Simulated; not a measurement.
PbSO3: rattling a relaxed structure

The structure comes from a proposed guess, relaxed at this level; another structure or a mixture of phases may lie lower.

Theory: DFT PBE, scalar-relativistic, plane waves, PAW. Plane waves to 420 eV, a k mesh through Γ of 6×6×6 on the computed 10-atom cell and Gaussian smearing (0.02 eV); no spin polarisation.

The cell below (10 atoms, space group R3c (No. 161)) is relaxed within its symmetry.

```
Pb S O
1.0
     2.79097    1.61137    6.40335
    -2.79097    1.61137    6.40335
     0.00000   -3.22274    6.40335
Pb S O
2 2 6
Direct
  0.98799 0.98799 0.98799
  0.48799 0.48799 0.48799
  0.77220 0.77220 0.77220
  0.27220 0.27220 0.27220
  0.54006 0.02550 0.64924
  0.64924 0.54006 0.02550
  0.02550 0.64924 0.54006
  0.04006 0.14924 0.52550
  0.14924 0.52550 0.04006
  0.52550 0.04006 0.14924
```

For the test it was strained at random (σ = 1.5 % a component), the atoms were moved at random (σ = 0.10 Å), and all was relaxed again on a coarse 4×4×4 mesh (in the run’s order of axes) with 0.10 eV smearing, with no symmetry imposed.

Weakly bound directions are ill-defined at this level, which has no dispersion term. These runs have no spin–orbit coupling, which can matter for Pb.

Problem. Does it come back?

Solution. It returns, within 1 meV/atom of the unmoved cell on that mesh and with the same symmetry when read at 0.1 Å (P1 at 0.01 Å, so small strains and shifts remain). So it is stable against the distortions that fit this cell and that this random move excites. Modes that don't fit the cell aren't tested.

Wall time of the runs with 10 atoms in the input, where recorded: PBE single point, 5.7 s; PBE cell relaxation (2 runs), 2.3 to 3.6 min each. They ran on one thread of Intel Xeon Platinum 8488C (Sapphire Rapids). Launch command: `dft run input.yaml --threads 1 --pin off --max-ram 2560MiB --backend cpu --events-out ev --progress --plain --runs-dir out`. The times give a sense of scale, and aren't a controlled comparison. The hosts were shared with other jobs. The program was a development build.
